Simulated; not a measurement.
**Structure relaxation of Ta3Ge**

The calculation used DFT PBE, scalar-relativistic, plane waves, PAW. Cutoff 420 eV, Γ-centred k mesh, Gaussian smearing, no spin polarisation in the final step.

Ta3Ge was placed on the Cu3Au (L1_2) structure type (Pm-3m, No. 221), with Ge in place of Au, Ta in place of Cu, at a guessed volume.

```xyz
4
Lattice="4.0925 0.0000 0.0000 0.0000 4.0925 0.0000 0.0000 0.0000 4.0925" Properties=species:S:1:pos:R:3 pbc="T T T"
Ta    0.0000    2.0462    2.0462
Ta    2.0462    0.0000    2.0462
Ta    2.0462    2.0462    0.0000
Ge    0.0000    0.0000    0.0000
```

Cell and atoms relax at zero pressure; the relaxation can't lower the symmetry of the start.

The zero of energy is the elements' standard structures at the same level; no fitted shifts are applied.

(1) Describe the relaxed structure.

(2) What are its volume, energy, density and gap?

## Answers

(1) It keeps Pm-3m (No. 221). The result has the Cu3Au (L1_2) structure. Conventional cell: a = 4.111 Å. Around Ta lie 4 Ge at 2.91 Å and 8 Ta at 2.91 Å; Ge is coordinated by 12 Ta at 2.91 Å.

```cif
data_structure
_symmetry_space_group_name_H-M 'Pm-3m'
_symmetry_Int_Tables_number 221
_cell_length_a 4.1105
_cell_length_b 4.1105
_cell_length_c 4.1105
_cell_angle_alpha 90.000
_cell_angle_beta 90.000
_cell_angle_gamma 90.000
_cell_volume 69.45
loop_
_atom_site_label
_atom_site_type_symbol
_atom_site_symmetry_multiplicity
_atom_site_Wyckoff_symbol
_atom_site_fract_x
_atom_site_fract_y
_atom_site_fract_z
_atom_site_occupancy
Ta1 Ta 3 c 0.00000 0.50000 0.50000 1
Ge1 Ge 1 a 0.00000 0.00000 0.00000 1
```

(2) The volume per atom is 17.36 Å³, the density is 14.72 g/cm³ and the energy over the elements is -0.07 eV/atom. The gap on the 12×12×12 mesh is 0 eV (a metal).

The final run used a 12×12×12 mesh on its 4-atom cell and 0.10 eV smearing. For metals, differences of a few meV/atom aren't resolved. Spin–orbit coupling is left out. Symmetry constrained the relaxation, so the result can be a saddle point.

Cost: 2 runs of about 0.97 core-minutes in all, on Arm Neoverse V1 (shared hosts).